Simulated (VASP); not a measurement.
CsCl (strained zincblende), PBE single-point calculation: VASP's output and the unnamed code's

POSCAR

```
Cs Cl
 1.0000000000000000
     0.0000000000000000    3.8665838986000001    3.8665838986000001
     3.8665838986000001    0.0000000000000000    3.8665838986000001
     3.8665838986000001    3.8665838986000001    0.0000000000000000
 Cs  Cl
   1   1
Cartesian
  0.0000000000000000  0.0000000000000000  0.0000000000000000
  1.9332919492999998  1.9332919492999998  1.9332919492999998
```

VASP ran with the recommended PBE PAW datasets (16 valence electrons in the cell).

From OUTCAR

```
k-points           NKPTS =     16   k-points in BZ     NKDIM =     16   number of bands    NBANDS=     15

   NELECT =      16.0000    total number of electrons

   dimension x,y,z NGX =    42 NGY =   42 NGZ =   42
   dimension x,y,z NGXF=    84 NGYF=   84 NGZF=   84

  energy-cutoff  :      520.00
  volume of cell :      115.61
      direct lattice vectors                 reciprocal lattice vectors
     0.000000000  3.866583899  3.866583899    -0.129313113  0.129313113  0.129313113
     3.866583899  0.000000000  3.866583899     0.129313113 -0.129313113  0.129313113
     3.866583899  3.866583899  0.000000000     0.129313113  0.129313113 -0.129313113

 k-points in reciprocal lattice and weights: KPOINTS created by Atomic Simulation Env
   0.00000000  0.00000000  0.00000000       0.005
   0.16666667  0.00000000  0.00000000       0.037
   0.33333333  0.00000000  0.00000000       0.037
   0.50000000  0.00000000  0.00000000       0.019
   0.16666667  0.16666667  0.00000000       0.028
   0.33333333  0.16666667  0.00000000       0.111
   0.50000000  0.16666667  0.00000000       0.111
  -0.33333333  0.16666667  0.00000000       0.111
   ...

 E-fermi :  -2.1151

 k-point     1 :       0.0000    0.0000    0.0000
  band No.  band energies     occupation
      1     -21.7385      2.00000
      2     -14.4547      2.00000
      3      -8.5501      2.00000
      4      -8.5501      2.00000
      5      -8.5501      2.00000
      6      -2.8939      2.00000
      7      -2.8939      2.00000
      8      -2.8939      2.00000
      9       1.7332      0.00000
     10       5.1300      0.00000
     11       5.1300      0.00000
     12       5.8684      0.00000
     13       5.8684      0.00000
     14       5.8684      0.00000
     15       8.2640      0.00000

 k-point     2 :       0.1667    0.0000    0.0000
  band No.  band energies     occupation
      1     -21.7353      2.00000
      2     -14.4689      2.00000
      3      -8.5602      2.00000
      4      -8.5602      2.00000
      5      -8.5560      2.00000
      6      -2.8984      2.00000
      7      -2.8663      2.00000
      8      -2.8663      2.00000
      9       2.1005      0.00000
     10       4.9001      0.00000
     11       4.9001      0.00000
     12       5.5632      0.00000
     13       6.2067      0.00000
     14       6.2067      0.00000
     15       7.3170      0.00000

 k-point     3 :       0.3333    0.0000    0.0000
  band No.  band energies     occupation
      1     -21.7289      2.00000
      2     -14.4971      2.00000
      3      -8.5800      2.00000
      4      -8.5800      2.00000
      5      -8.5704      2.00000
      6      -2.8742      2.00000
      7      -2.8126      2.00000
      8      -2.8126      2.00000
      9       2.9119      0.00000
     10       4.8045      0.00000
     11       4.8045      0.00000
     12       4.8595      0.00000
     13       6.3046      0.00000
     14       6.3046      0.00000
     15       6.6712      0.00000

 k-point     4 :       0.5000    0.0000    0.0000
  band No.  band energies     occupation
      1     -21.7256      2.00000
      2     -14.5111      2.00000
      3      -8.5898      2.00000
      4      -8.5898      2.00000
      5      -8.5789      2.00000
      6      -2.8468      2.00000
      7      -2.7864      2.00000
      8      -2.7864      2.00000
      9       3.4903      0.00000
     10       4.2335      0.00000
     11       4.8658      0.00000
     12       4.8658      0.00000
     13       6.1522      0.00000
     14       6.1522      0.00000
     15       7.1052      0.00000

 k-point     5 :       0.1667    0.1667    0.0000
  band No.  band energies     occupation
      1     -21.7342      2.00000
      2     -14.4736      2.00000
      3      -8.5749      2.00000
      4      -8.5749      2.00000
      5      -8.5347      2.00000
      6      -2.9487      2.00000
      7      -2.8324      2.00000
      8      -2.8324      2.00000
      9       2.2292      0.00000
     10       4.3670      0.00000
     11       5.3388      0.00000
     12       5.9432      0.00000
     13       6.0475      0.00000
     14       6.0475      0.00000
     15       7.7903      0.00000

 k-point     6 :       0.3333    0.1667    0.0000
  band No.  band energies     occupation
      1     -21.7289      2.00000
      2     -14.4970      2.00000
      3      -8.6126      2.00000
      4      -8.5970      2.00000
      5      -8.5189      2.00000
      6      -2.9546      2.00000
      7      -2.7762      2.00000
      8      -2.7738      2.00000
      9       2.8896      0.00000
     10       4.0659      0.00000
     11       5.3118      0.00000
     12       5.3637      0.00000
     13       6.2544      0.00000
     14       6.3709      0.00000
     15       7.0503      0.00000

 ...

  Total        0.2304986      0.2304986      0.2304986      0.0000000      0.0000000      0.0000000
  in kB        3.1942334      3.1942334      3.1942334      0.0000000      0.0000000      0.0000000
  external PRESSURE =       3.1942334 kB  Pullay stress =       0.0000000 kB

 POSITION                                       TOTAL-FORCE (eV/Angst)
 -----------------------------------------------------------------------------------
      0.00000      0.00000      0.00000         0.000000      0.000000      0.000000
      1.93329      1.93329      1.93329        -0.000000     -0.000000     -0.000000
 -----------------------------------------------------------------------------------
    total drift:                                0.000000      0.000000      0.000000

  FREE ENERGIE OF THE ION-ELECTRON SYSTEM (eV)
  ---------------------------------------------------
  free  energy   TOTEN  =        -6.4630683129 eV

  energy  without entropy=       -6.4630683129  energy(sigma->0) =       -6.46306831
```

Each program uses its own PAW datasets. VASP's cell holds 16 valence electrons and the unnamed code's 16. The unnamed code's stress includes a Pulay correction; VASP's doesn't.

What does the unnamed code give for the same cell and level of theory?

gap between bands v and c 4.37 eV; least direct gap 4.63 eV; pressure 0.3 GPa.

The unnamed code printed

```
SCF 1 converged in 6 iterations: F = -6754.055932 eV  dr2 = 6.27e-11
  greatest PAW one-centre occupation: 0.925 electrons in one spin orbital (limit 2), on the Cs atom at site 0 (counted from 0), in its partial waves of l = 0
NSCF: frozen V_eff on 7 k-points
SCF converged after 6 iterations
Free energy (F): -6754.055932 eV
Harris-Foulkes:  -6754.055932 eV  (|F-HF|=1.09e-11)
Internal energy: -6754.055932 eV  (E = F + TS)
E sigma→0 (E₀):  -6754.055932 eV
Fermi energy:    1.602961 eV
--- Per-component energies (eV) ---
  E_band       = -108.400619
  E_kinetic    = 304.278825
  E_local      = -714.977936  (includes V_loc(G=0)·N_el)
  E_nonlocal   = 58.562578
  E_hartree    = 255.509683
  E_xc         = -282.419960
  E_vxc        = -249.691127  (∫ρ·V_xc dr)
  E_paw        = -5726.009501  (= ΣΔE_a)
  E_vpaw       = -17.592294  (= ΣTr[D̂ρ^β])
  E_aug_tail   = 0.000088  (compensation charges beyond the density's cutoff)
  E_ewald      = -648.999709
  E_smearing   = -0.000000  (= −TS)
  E_closure    = -0.000000  (closes the sum)
  Σ components = -6754.055932   (vs F -6754.055932, Δ=0.00e0)
--- Forces (eV/Å), atoms counted from 1 ---
  atom   1  Cs     0.00000000    -0.00000000     0.00000000
  atom   2  Cl    -0.00000000     0.00000000     0.00000000
  max |Σ_I F_I| component: 5.09e-17 eV/Å
--- Stress (GPa, compression-positive) ---
        0.308186       0.000000      -0.000000
        0.000000       0.308186       0.000000
        0.000000       0.000000       0.308186
  P = ⅓ Tr σ = 0.3082 GPa (3.082 kbar)
--- Band table (eV; the first three rows and the last of 16) ---
  k-point 0: bands = ["-19.7016", "-12.4351", "-6.5175", "-6.5175", "-6.5175", "-0.8729", "-0.8729", "-0.8729", "3.7553", "7.1485", "7.1485", "7.8713"]
  k-point 1: bands = ["-19.6984", "-12.4492", "-6.5276", "-6.5276", "-6.5235", "-0.8775", "-0.8453", "-0.8453", "4.1218", "6.9148", "6.9148", "7.5699"]
  k-point 2: bands = ["-19.6919", "-12.4772", "-6.5475", "-6.5475", "-6.5381", "-0.8540", "-0.7916", "-0.7916", "4.9312", "6.8186", "6.8186", "6.8717"]
  k-point 15: bands = ["-19.6844", "-12.5091", "-6.6454", "-6.6169", "-6.4288", "-0.9546", "-0.6888", "-0.6196", "5.4060", "5.7150", "7.6213", "7.9302"]
```

Run time: the PBE single point behind this (2 atoms in its input) took 42 s of wall time on one MPI rank of Intel Xeon Platinum 8488C. Launch command: `mpirun -np 1 vasp_std`. The host was shared with other jobs.
